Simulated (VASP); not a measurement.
A run of VASP 6.6.1 is set up as follows.

The input INCAR:

```
SYSTEM = Al
PREC     = Accurate       ! precision mode
ENCUT    = 520            ! plane-wave cutoff, eV
EDIFF    = 1E-8           ! SCF threshold, eV
ISMEAR   = -1             ! smearing method
SIGMA    = 0.08           ! smearing width, eV
LREAL    = .FALSE.        ! projectors in reciprocal space
LASPH    = .TRUE.         ! aspherical terms in the spheres
NELM     = 60             ! most SCF steps
ALGO     = Fast           ! electronic algorithm
ISIF     = 2              ! what is computed and relaxed
LWAVE    = .FALSE.        ! write WAVECAR
LCHARG   = .FALSE.        ! write CHGCAR
GGA      = PE             ! functional
LEFG     = .TRUE.       
NBANDS   = 10             ! bands
```

Contents of KPOINTS:

```
regular mesh
0
G
  9 9 9
  0 0 0
```

The input POSCAR:

```
Al
1.0
    0.0000000000      3.0631333879      3.0631333879
    3.0631333879      0.0000000000      3.0631333879
    3.0631333879      3.0631333879      0.0000000000
Al
2
Direct
    0.0000000000      0.0000000000      0.0000000000
    0.2500000000      0.2500000000      0.2500000000
```

Potentials or basis: VASP PAW PBE potentials, release 64 (Al).

Launch:

```bash
$ cat potpaw_PBE.64/Al/POTCAR > POTCAR
$ mpirun -np 1 vasp_std > vasp.out
```

Problem. What does it give for the band gap on the k mesh?

Solution. None (metal or under the smearing width).

Problem. What does it give for the pressure?

Solution. -1.4 GPa.

Electric field gradients, principal values (V/Å²):
```csv
atom,Vxx,Vyy,Vzz
1 Al,0.000,0.000,0.000
2 Al,0.000,0.000,0.000
```

Cost: the VASP run behind this (2 atoms in its input) took 11 s (wall time) on one MPI rank of Intel Xeon Platinum 8375C (Ice Lake). The host was shared, so the time is rough.
